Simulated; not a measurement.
# SiS2: a single-point run

Wanted: a converged single-point run for SiS2, and a check of what comes out. The structure is shown as the input types it. The cell is built on a prototype (CdCl2 type) and needn't be the phase found in nature.

Method: density functional or hybrid calculation with the settings of its input, plane waves (as first typed).

5 further runs of the same task are left out: 2 for a known fault of the program, 3 that didn't finish.

## 1. The system as given

Symmetry: R-3m, No. 166, trigonal system. The conventional cell has a = 3.282 Å, b = 3.282 Å, c = 17.796 Å, α = 90.00°, β = 90.00°, γ = 120.00°. Si (site symmetry -3m) is surrounded by 6 S at 2.30 Å. S (site symmetry 3m) is surrounded by 3 Si at 2.30 Å.

As a file:

```
CELL_PARAMETERS angstrom
1.64106 0.94747 5.93190
-1.64106 0.94747 5.93190
0.00000 -1.89493 5.93190
ATOMIC_POSITIONS crystal
Si 0.00000 0.00000 0.00000
S 0.25963 0.25963 0.25963
S 0.74037 0.74037 0.74037
```

## 2. The calculation

Input file input.yaml:

```yaml
crystal:
  lattice:
    - [1.6410605768, 0.9474667658, 5.9318987607]
    - [-1.6410605768, 0.9474667658, 5.9318987607]
    - [0.0, -1.8949335315, 5.9318987607]
  atoms:
    - { symbol: Si, position: [0.0, 0.0, 0.0] }
    - { symbol: S, position: [0.2596321464, 0.2596321464, 0.2596321464] }
    - { symbol: S, position: [0.7403678536, 0.7403678536, 0.7403678536] }
kpoints:
  mp_grid: { grid: [6, 6, 6] }
hamiltonian:
  xc: pbesol
scf:
  occupations: { method: cold, width: 1.5 }
  n_extra_bands: 4
output:
  forces: true
  stress: true
  eigenvalues: true
```

Command:

```console
dft run input.yaml --threads 4 --pin off --max-ram 3686MiB --backend cpu --events-out ev --progress --plain --runs-dir out
```

Q: Will this input give a usable result? If not, why, and what should change?

The program finished normally. Convergence says nothing about whether the input makes sense.

Look at the input: scf.occupations.method is cold; scf.occupations.width is 1.5. Occupations are smeared over electronvolts, wider than many features of the bands.

Run again and compare: delete scf.occupations.width (the default then holds) and set scf.occupations.method to fixed.

Run times: of two timed runs behind this (inputs of 3 atoms), the shorter needed 2.2 s of wall time and the longer 2.4 s, on 4 threads (processor not recorded). For example: PBEsol single point, 2.2 s. The program was a development build.
